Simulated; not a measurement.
The calculation used DFT PBE, scalar-relativistic, plane waves, PAW. Settings: cutoff 420 eV, Γ-centred meshes spaced at most about 0.3 Å⁻¹, and about 0.25 Å⁻¹ or finer for metals (2π included), Gaussian smearing. No spin polarisation.

All energies are static (0 K, no zero-point motion).

Two forms of ZnCd3Se2 were relaxed alike.

A.

Space group P4/mmm (No. 123). a = 5.396 Å, b = 5.396 Å, c = 5.748 Å, α = 90.00°, β = 90.00°, γ = 90.00°
```csv
atom,site,symmetry,x,y,z
Zn,1d,4/mmm,0.5000,0.5000,0.5000
Cd,2g,4mm,0.0000,0.0000,0.7375
Cd,1c,4/mmm,0.5000,0.5000,0.0000
Se,2f,mmm.,0.0000,0.5000,0.0000
```

B.

Space group P6/mmm (No. 191). a = 7.093 Å, b = 7.093 Å, c = 3.976 Å, α = 90.00°, β = 90.00°, γ = 120.00°
```json
{"atom": "Zn", "site": "1a", "symmetry": "6/mmm", "x": "0.0000", "y": "0.0000", "z": "0.0000"}
{"atom": "Cd", "site": "3g", "symmetry": "mmm", "x": "0.5000", "y": "0.0000", "z": "0.5000"}
{"atom": "Se", "site": "2c", "symmetry": "-6m2", "x": "0.3333", "y": "0.6667", "z": "0.0000"}
```

Question: Which is lower in energy, and by how much?

Answer: A is lower, by 57 meV/atom. A has space group P4/mmm (No. 123), 27.9 Å³/atom and no gap on its mesh; B has space group P6/mmm (No. 191), 28.9 Å³/atom and no gap. Counting Se atoms around Cd and Zn (those within 1.25 times the shortest such distance or 1.15 times the sum of covalent radii, 1.27 where that leaves under three; the shortest distance is added where it exceeds 1.18 times the sum of covalent radii), A has Zn 8 from 3.9 Å, Cd 4 and B has Zn 6 from 4.1 Å, Cd 4. The denser one is the lower, and pressure would at first widen the difference. Both come from invented guesses. The lowest form computed isn't among them: it has space group P4/mmm (No. 123), 25.7 Å³/atom and lies 79 meV/atom below the best shown.

Zn atoms have no neighbour within bonding distance in P6/mmm, so such a cell has in effect fallen apart. Cells relaxed within their symmetry can be saddle points. Some candidate types were left out of the draw beforehand, so a known form may be missing.
